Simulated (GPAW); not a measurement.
Crystal: CrN.

```xyz
2
Lattice="2.6065 0.0000 0.0000 0.0000 2.6065 0.0000 0.0000 0.0000 2.6065" Properties=species:S:1:pos:R:3 pbc="T T T"
Cr    0.0000    0.0000    0.0000
N     1.3032    1.3032    1.3032
```

The cell comes from a database or a generator and needn't be the stable form of this composition.

Base run:

- Program: GPAW 26.7.0
- Functional: PBEsol
- Potentials or basis: PAW data sets generated in the run's folder for this functional
- Cutoff: 800 eV
- Basis: pw
- k mesh: 7 × 7 × 7
- Occupations: gaussian, width 0.05 eV
- Spin: collinear spin, random start
- Starting moments: [2.34, 0.0] μB
- Hubbard terms: Cr d U = 4 eV

Its results: band gap on the k mesh none (metal or under the smearing width); pressure 15.8 GPa; net moment 3.03 μB per cell; site moments Cr +3.44; N -0.31 μB.

Question: The run is repeated on the same cell with these changes: hubbard terms from Cr d U = 4 eV to Cr d U = 2 eV; moments at the start from [2.34, 0.0] to [3.37, 0.0]. What comes out?

Answer: Band gap on the k mesh none (metal or under the smearing width); pressure 8.1 GPa; net moment 2.99 μB per cell; site moments Cr +3.21; N -0.23 μB.

Caveats: a cell with one magnetic atom can't hold antiferromagnetic order, which such compounds often take.

Of two timed runs behind this (PBEsol+U single point; inputs of 2 atoms), the shorter needed 14 s of wall time and the longer 16 s, on one thread of Arm Neoverse V2. The hosts were shared with other jobs.
